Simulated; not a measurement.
## A decomposition energy, worked out: Mg2Zn3S5

Method: DFT PBE, scalar-relativistic, plane waves, PAW. All cells share a 420 eV cutoff and Γ-centred k meshes spaced at most about 0.3 Å⁻¹ (2π included). No spin polarisation.

Formation energies are uncorrected and refer to the elements' standard structures at the same level.

All energies are static (0 K, no zero-point motion). The reference form of S is held partly by dispersion forces, which this level lacks.

A trial structure of Mg2Zn3S5 (reached from: Mg and Zn ordered on rock salt sites; relaxed: space group I4/mmm (No. 139), a = 3.647 Å, c = 25.765 Å) has a formation energy of -0.873 eV/atom. At its composition the lowest mixture among the elements and 17 reference phases computed alike (known compounds that weren't computed, and may change it: Mg21Zn25, Mg4Zn7) consists of these:

```csv
phase,source,ΔE_f (eV/atom)
MgS (Fm-3m),textbook type,-1.444
ZnS (F-43m),COD,-0.822
```

Question: Write the balanced decomposition and find its energy per atom, per formula unit and per mole of formula units.

Answer: Balancing Mg, Zn and S gives Mg2Zn3S5 → 2 MgS + 3 ZnS. The left side holds 10 atoms, and the products take 4/10 (MgS) and 6/10 (ZnS) of them. The mixture therefore lies at 4/10 × (-1.444) + 6/10 × (-0.822) = -1.071 eV/atom. The reaction energy is -1.071 − (-0.873) = -0.198 eV/atom. Times 10 atoms that is -1.980 eV per Mg2Zn3S5, and times 96.485 it is -191 kJ per mole of Mg2Zn3S5. Decomposition is downhill, so the trial structure is unstable against this mixture.
